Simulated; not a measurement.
Steps from a short run of molecular dynamics on a 2×2×1 supercell (16 atoms) of BiB2Sb (ordering on zincblende), relaxed with r2SCAN; forces from PBE in a plane-wave code, 2×2×2 mesh, Fermi-Dirac smearing of 0.146 eV, constant energy and volume (NVE), started at 1700 K. Spin polarisation is off, nuclei are classical, and the run is far too short for thermal averages. The structure comes from a prototype and may be hypothetical.

Cell vectors in Å:
```
7.5864 0.0000 0.0000
0.0000 7.5864 0.0000
0.0000 0.0000 5.3646
```

**Question.** At 2 fs the positions in Å are
```
Sb   0.001  -0.008   0.003
B   -0.001   1.940   4.112
Bi   1.896   1.906   2.681
B    1.891  -0.015   1.256
Sb   0.001   3.786   0.002
B   -0.027   5.708   4.090
Bi   1.895   5.689   2.673
B    1.875   3.819   1.258
Sb   3.782   0.000   0.011
B    3.768   1.925   4.105
Bi   5.697   1.897   2.687
B    5.655   0.020   1.293
Sb   3.799   3.784  -0.006
B    3.791   5.701   4.063
Bi   5.693   5.687   2.683
B    5.680   3.829   1.258
```
What are the forces, and how far does the free energy (smearing included) lie above that of step 0, with the atoms on their sites?

**Answer.** 4.7 meV an atom; forces in eV/Å:
```
Sb  -0.321   0.373   0.023
B    0.045  -0.615  -0.221
Bi  -0.119  -0.021  -0.116
B   -0.037   0.172   0.234
Sb  -0.187   0.526   0.005
B    0.310  -0.256  -0.002
Bi  -0.169   0.089   0.137
B    0.293  -0.246   0.093
Sb   0.022   0.089  -0.313
B    0.271  -0.409  -0.153
Bi  -0.215   0.345   0.110
B    0.378  -0.219  -0.175
Sb  -0.259   0.490   0.030
B    0.018  -0.128   0.303
Bi  -0.159   0.208  -0.090
B    0.128  -0.396   0.136
```

**Question.** At 6 fs the positions in Å are
```
Sb   0.002  -0.025   0.009
B   -0.003   2.018   4.159
Bi   1.894   1.925   2.679
B    1.878  -0.043   1.217
Sb   0.003   3.771   0.005
B   -0.076   5.741   4.097
Bi   1.893   5.686   2.654
B    1.837   3.868   1.219
Sb   3.760   0.001   0.034
B    3.723   1.977   4.140
Bi   5.712   1.897   2.696
B    5.591   0.055   1.323
Sb   3.809   3.767  -0.017
B    3.787   5.721   4.020
Bi   5.701   5.682   2.685
B    5.663   3.895   1.220
```
What are the forces, and how far does the free energy (smearing included) lie above that of step 0, with the atoms on their sites?

**Answer.** 40.1 meV an atom; forces in eV/Å:
```
Sb  -0.857   1.039   0.057
B    0.105  -1.953  -0.986
Bi  -0.322  -0.038  -0.255
B   -0.107   0.422   0.759
Sb  -0.592   1.673   0.188
B    0.854  -0.716  -0.122
Bi  -0.445   0.247   0.390
B    0.887  -0.638   0.404
Sb   0.109   0.225  -0.905
B    0.686  -1.294  -0.646
Bi  -0.547   0.916   0.346
B    0.994  -0.633  -0.321
Sb  -0.717   1.480   0.213
B    0.042  -0.317   0.700
Bi  -0.472   0.586  -0.253
B    0.381  -0.998   0.430
```

**Question.** At 8 fs the positions in Å are
```
Sb   0.003  -0.033   0.012
B   -0.003   2.048   4.178
Bi   1.893   1.935   2.678
B    1.871  -0.055   1.201
Sb   0.003   3.765   0.007
B   -0.096   5.754   4.100
Bi   1.891   5.685   2.645
B    1.822   3.889   1.201
Sb   3.749   0.002   0.045
B    3.703   1.997   4.154
Bi   5.719   1.898   2.701
B    5.563   0.070   1.336
Sb   3.814   3.758  -0.022
B    3.785   5.730   4.002
Bi   5.704   5.679   2.685
B    5.656   3.924   1.203
```
What are the forces, and how far does the free energy (smearing included) lie above that of step 0, with the atoms on their sites?

**Answer.** 65.2 meV an atom; forces in eV/Å:
```
Sb  -1.068   1.304   0.060
B    0.124  -2.579  -1.378
Bi  -0.397  -0.047  -0.291
B   -0.131   0.507   0.969
Sb  -0.779   2.217   0.326
B    1.071  -0.905  -0.166
Bi  -0.544   0.315   0.510
B    1.150  -0.781   0.539
Sb   0.171   0.268  -1.166
B    0.824  -1.711  -0.881
Bi  -0.672   1.127   0.441
B    1.219  -0.803  -0.366
Sb  -0.891   1.935   0.339
B    0.049  -0.385   0.852
Bi  -0.616   0.743  -0.319
B    0.490  -1.206   0.530
```

**Question.** At 12 fs the positions in Å are
```
Sb   0.003  -0.047   0.018
B   -0.003   2.078   4.201
Bi   1.890   1.954   2.676
B    1.856  -0.074   1.181
Sb   0.004   3.754   0.010
B   -0.125   5.770   4.104
Bi   1.888   5.683   2.627
B    1.805   3.923   1.173
Sb   3.727   0.003   0.066
B    3.673   2.017   4.173
Bi   5.733   1.899   2.710
B    5.522   0.091   1.358
Sb   3.823   3.744  -0.033
B    3.781   5.743   3.975
Bi   5.710   5.675   2.686
B    5.648   3.967   1.175
```
What are the forces, and how far does the free energy (smearing included) lie above that of step 0, with the atoms on their sites?

**Answer.** 109.6 meV an atom; forces in eV/Å:
```
Sb  -1.389   1.656   0.022
B    0.157  -3.349  -1.862
Bi  -0.487  -0.104  -0.344
B   -0.144   0.637   1.263
Sb  -1.034   2.915   0.477
B    1.377  -1.174  -0.215
Bi  -0.649   0.425   0.758
B    1.507  -0.988   0.714
Sb   0.329   0.293  -1.572
B    0.998  -2.280  -1.195
Bi  -0.875   1.368   0.527
B    1.500  -1.024  -0.424
Sb  -1.117   2.602   0.539
B    0.051  -0.479   1.052
Bi  -0.859   0.973  -0.407
B    0.634  -1.471   0.668
```

**Question.** At 14 fs the positions in Å are
```
Sb   0.002  -0.053   0.021
B   -0.001   2.076   4.202
Bi   1.889   1.963   2.675
B    1.848  -0.080   1.177
Sb   0.003   3.750   0.012
B   -0.132   5.772   4.105
Bi   1.887   5.682   2.618
B    1.804   3.934   1.162
Sb   3.716   0.004   0.075
B    3.663   2.015   4.176
Bi   5.740   1.901   2.715
B    5.509   0.096   1.366
Sb   3.827   3.738  -0.038
B    3.780   5.747   3.967
Bi   5.713   5.673   2.687
B    5.648   3.981   1.165
```
What are the forces, and how far does the free energy (smearing included) lie above that of step 0, with the atoms on their sites?

**Answer.** 121.5 meV an atom; forces in eV/Å:
```
Sb  -1.501   1.731  -0.021
B    0.176  -3.358  -1.844
Bi  -0.500  -0.165  -0.373
B   -0.130   0.700   1.343
Sb  -1.070   2.950   0.408
B    1.462  -1.247  -0.222
Bi  -0.653   0.465   0.893
B    1.569  -1.063   0.736
Sb   0.423   0.272  -1.708
B    1.056  -2.353  -1.225
Bi  -0.969   1.391   0.508
B    1.559  -1.066  -0.449
Sb  -1.175   2.747   0.565
B    0.046  -0.509   1.099
Bi  -0.951   1.044  -0.423
B    0.658  -1.540   0.714
```

**Question.** At 16 fs the positions in Å are
```
Sb   0.000  -0.059   0.025
B    0.000   2.062   4.197
Bi   1.887   1.972   2.673
B    1.839  -0.083   1.178
Sb   0.003   3.747   0.015
B   -0.134   5.770   4.105
Bi   1.885   5.681   2.609
B    1.809   3.942   1.154
Sb   3.705   0.004   0.084
B    3.657   2.005   4.175
Bi   5.746   1.902   2.720
B    5.502   0.098   1.374
Sb   3.830   3.733  -0.042
B    3.779   5.749   3.963
Bi   5.716   5.671   2.687
B    5.649   3.989   1.157
```
What are the forces, and how far does the free energy (smearing included) lie above that of step 0, with the atoms on their sites?

**Answer.** 124.4 meV an atom; forces in eV/Å:
```
Sb  -1.582   1.738  -0.079
B    0.198  -3.100  -1.634
Bi  -0.492  -0.250  -0.407
B   -0.105   0.768   1.377
Sb  -1.031   2.763   0.230
B    1.501  -1.276  -0.217
Bi  -0.625   0.494   1.035
B    1.542  -1.123   0.712
Sb   0.524   0.225  -1.795
B    1.106  -2.260  -1.159
Bi  -1.066   1.351   0.445
B    1.567  -1.059  -0.476
Sb  -1.203   2.746   0.525
B    0.036  -0.530   1.111
Bi  -1.018   1.086  -0.419
B    0.648  -1.574   0.751
```

The PBE dynamics run behind this (16 atoms in its input) needed 2.1 min on 4 threads (processor not recorded). The command was `dft run input.yaml --threads 4 --pin off --max-ram 3686MiB --backend cpu --events-out ev --progress --plain --runs-dir out`. The program was a development build.
